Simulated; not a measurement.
Ir, diamond: geometry optimisation

These are results of an electronic-structure code, DFT, PBE, plane waves (420 eV) with PAW, scalar-relativistic, not measurements.

k-point mesh 10×10×10, Fermi-Dirac smearing 0.1 eV, no spin polarisation. Cell and atoms relax.

Starting structure:

```yaml
crystal:
  lattice:
    - [0.0, 2.6731374252, 2.6731374252]
    - [2.6731374252, 0.0, 2.6731374252]
    - [2.6731374252, 2.6731374252, 0.0]
  atoms:
    - { symbol: Ir, position: [0.125, 0.125, 0.125] }
    - { symbol: Ir, position: [0.875, 0.875, 0.875] }
hamiltonian:
  xc: pbe
  pseudopotentials:
    kind: paw
    paw:
      Ir: "pseudopotentials/Ir.paw"
basis:
  ecutwfc: 420
  fft_grid_basis: typed
kpoints:
  mp_grid: { grid: [10, 10, 10], shift: [0, 0, 0] }
magnetization:
  spin_polarized: false
scf:
  occupations: { method: fermi_dirac, width: 0.1 }
relax:
  max_steps: 60
  f_tol: 0.01
  cell: {}
```

The pressure at the start is 30.7 GPa. By how much does the volume change?

From 19.10 to 21.60 Å³ per atom, 13.1 %. The final cell has a = 5.570 Å.

How much energy does the relaxation gain?

212.6 meV per atom.

Timing: the PBE relaxation behind this (2 atoms in its input) took 13 s on one thread of Intel Xeon Platinum 8259CL (Skylake/Cascade Lake). Command: `dft run input.yaml --threads 1 --pin off --max-ram 3584MiB --backend cpu --events-out ev --progress --plain --runs-dir out`. The host was shared, so the time is rough. The program was a development build.
